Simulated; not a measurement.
The calculation used DFT PBE, scalar-relativistic, plane waves, PAW. All cells share a 420 eV cutoff and Γ-centred k meshes spaced about 0.3 Å⁻¹ or finer (0.25 for metals, 2π included). No spin polarisation.

Relaxed structures of Cd3O, with energies over the first row. Coordination counts Cd atoms around O (those within 1.25 times the shortest such distance or 1.15 times the sum of covalent radii, 1.27 where that leaves under three; a plus sign parts nearer from farther groups).

| # | form | sites | V (Å³/atom) | coordination | ΔE (meV/atom) |
| --- | --- | --- | --- | --- | --- |
| 1 | P-3m1 | Cd 1a, 2d, 1b, 2d; O 2d | 18.5 | O 6 | 0 |
| 2 | P-3m1 | Cd 2d, 1b; O 1a | 18.5 | O 6 | 39 |
| 3 | P4/nmm | Cd 2c, 2c, 2c; O 2c | 18.7 | O 6 | 48 |
| 4 | P-6m2 | Cd 1f, 2h; O 1e | 18.3 | O 6 | 89 |
| 5 | Immm | Cd 4i, 2c; O 2b | 19.2 | O 4+2 | 138 |

A further structure, relaxed alike:

```yaml
crystal:
  lattice:
    - [5.29205, 0.00000, 0.00000]
    - [-2.64602, 4.58305, 0.00000]
    - [0.00000, 0.00000, 6.28280]
  atoms:
    - { symbol: Cd, position: [0.65266, 0.00000, 0.75000] }
    - { symbol: Cd, position: [0.34734, 0.34734, 0.75000] }
    - { symbol: Cd, position: [0.00000, 0.34734, 0.25000] }
    - { symbol: Cd, position: [0.34734, 0.00000, 0.25000] }
    - { symbol: Cd, position: [0.65266, 0.65266, 0.25000] }
    - { symbol: Cd, position: [0.00000, 0.65266, 0.75000] }
    - { symbol: O, position: [0.00000, 0.00000, 0.00000] }
    - { symbol: O, position: [0.00000, 0.00000, 0.50000] }
```

Q: Where does it fall in the ranking, and at what energy?

A: It falls between rows 3 and 4, 71 meV/atom above row 1, with space group P6_3/mcm (No. 193) and 19.0 Å³/atom. Counting Cd atoms around O, this cell and row 1 both have O 6. Around Cd lie 2 O at 2.42 Å, 4 Cd at 2.99 Å and 2 Cd at 3.18 Å; around O lie 6 Cd at 2.42 Å.

For metals, differences of a few meV/atom aren't resolved. Trial moments fell under 0.15 μB along the way in P-3m1, P4/nmm, P6_3/mcm, P-6m2 and Immm; another start might hold them. With atoms moved at random, row 2 ended within 5 meV/atom of its own energy, in a cell of lower symmetry. With atoms moved at random, row 1 came back. Row 3, row 4, row 5 and the further cell had no clear such test and can be saddle points.

Wall time of the runs, where recorded: PBE single point (12 runs, 4 to 8 atoms), 3.4 to 21 s each on one thread; PBE cell relaxation (6 runs, 4 to 8 atoms), 25 s to 3.3 min each on one thread; PBE phonon run, 15 min on 3 threads. They ran on AMD EPYC 9R45 (Zen 5). Launch command of the longest: `dft run input.yaml --threads 3 --pin off --max-ram 7680MiB --backend cpu --events-out ev --progress --plain --runs-dir out`. Each time covers all that its run computed. The hosts were shared with other jobs. The program was a development build.
